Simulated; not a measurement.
**CdO: a single-point run**

Aim: a sound single-point run of CdO. The structure is shown as the input types it. The cell is built on a prototype (zincblende) and needn't be the phase found in nature.

Program: an electronic-structure code. Level of theory: density functional or hybrid calculation with the settings of its input, plane waves (as first typed). These are calculated values, not measurements.

1 further run of the same task is left out (it didn't finish).

## (1) The starting structure

Symmetry: F-43m, No. 216, cubic system. The conventional cell has a = 5.071 Å, b = 5.071 Å, c = 5.071 Å, α = 90.00°, β = 90.00°, γ = 90.00°. Cd (site symmetry -43m) is surrounded by 4 O at 2.20 Å. Around O (site symmetry -43m) lie 4 Cd at 2.20 Å.

As a file:

```
Cd O
1.0
     0.00000    2.53572    2.53572
     2.53572    0.00000    2.53572
     2.53572    2.53572    0.00000
Cd O
1 1
Direct
  0.00000 0.00000 0.00000
  0.25000 0.25000 0.25000
```

## (2) Input and run

File input.yaml:

```yaml
crystal:
  lattice:
    - [0.0, 2.535717771, 2.535717771]
    - [2.535717771, 0.0, 2.535717771]
    - [2.535717771, 2.535717771, 0.0]
  atoms:
    - { symbol: Cd, position: [0.0, 0.0, 0.0] }
    - { symbol: O, position: [0.25, 0.25, 0.25] }
kpoints:
  mp_grid: { grid: [4, 4, 4] }
hamiltonian:
  xc: hse06
scf:
  occupations: { method: fermi_dirac, width: 0.02 }
  n_extra_bands: 4
  max_iter: 51
output:
  forces: true
  stress: true
  eigenvalues: true
basis:
  ecutwfc: 80
```

Run with:

```sh
dft run input.yaml --threads 4 --pin off --max-ram 3686MiB --backend cpu --events-out ev --progress --plain --runs-dir out
```

Q: Will this input give a usable result? If not, why, and what should change?

The program finished normally, with warnings (cutoff below recommended, filled band counts differ across k points, stress exchange threshold loose). It gives a pressure of -240 GPa, which is large.

In the input, basis.ecutwfc is 80. With so few plane waves the basis is incomplete by a wide margin. The potentials' recommended cutoff is 420 eV.

To check: delete basis.ecutwfc (the default then holds).

Time and hardware: of two timed runs behind this (inputs of 2 atoms), the shorter needed 1.3 s of wall time and the longer 3 s, on 4 threads (processor not recorded). For example: HSE06 single point, 3 s. The program was a development build.
